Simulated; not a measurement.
The elements of this relaxed trial crystal are hidden behind letters.

```
lattice vectors (Å)
   2.7502    0.0000    0.0000
  -1.3751    2.3818    0.0000
   0.0000    0.0000   10.5923
fractional positions
X 0.0000 0.0000 0.0000
Z 0.3333 0.6667 0.2000
Z 0.6667 0.3333 0.8000
Z 0.6667 0.3333 0.4019
Z 0.3333 0.6667 0.5981
```

Method: DFT PBE, scalar-relativistic, plane waves, PAW. Cutoff 420 eV, Γ-centred 12×12×4 mesh (5-atom cell), Gaussian smearing of 0.10 eV, no spin polarisation.

* Space group: P-3m1 (No. 164)
* Conventional cell: a = 2.750 Å, c = 10.592 Å
* Volume per atom: 13.88 Å³
* Density: 10.32 g/cm³
* Formation energy: −0.13 eV/atom
* Gap on the 12×12×4 mesh of the 5-atom cell: 0 eV (a metal)

Energies are uncorrected and count from the elements' standard states at the same level.

Problem. X is a p-block element of period 3 and Z is a d-block element of period 5. Which elements are they?

Solution. X = Al, Z = Ru, so the formula is AlRu4. Density times volume gives a mean mass of 10.32 × 13.88/1.6605 = 86.3 u per atom, and this set has 86.3 u. Among the elements that the hints allow, noble gases aside, only these give it. Al has 6 Ru at 2.65 Å and 6 Al at 2.75 Å; around Ru on its first site lie 3 Al at 2.65 Å and 9 Ru at 2.66–2.75 Å; Ru on its second site is surrounded by 12 Ru at 2.62–2.75 Å.

A later test with randomly moved atoms came back to the same energy, though modes that don't fit the test's cell weren't probed.

Wall time of the runs with 5 atoms in the input, where recorded: PBE single point, 7.2 s; PBE cell relaxation (2 runs), 11 to 41 s each. They ran on one thread of Arm Neoverse V2. Launch command: `dft run input.yaml --threads 1 --pin off --max-ram 2560MiB --backend cpu --events-out ev --progress --plain --runs-dir out`. The times give a sense of scale, and aren't a controlled comparison. The hosts were shared with other jobs. The program was a development build.
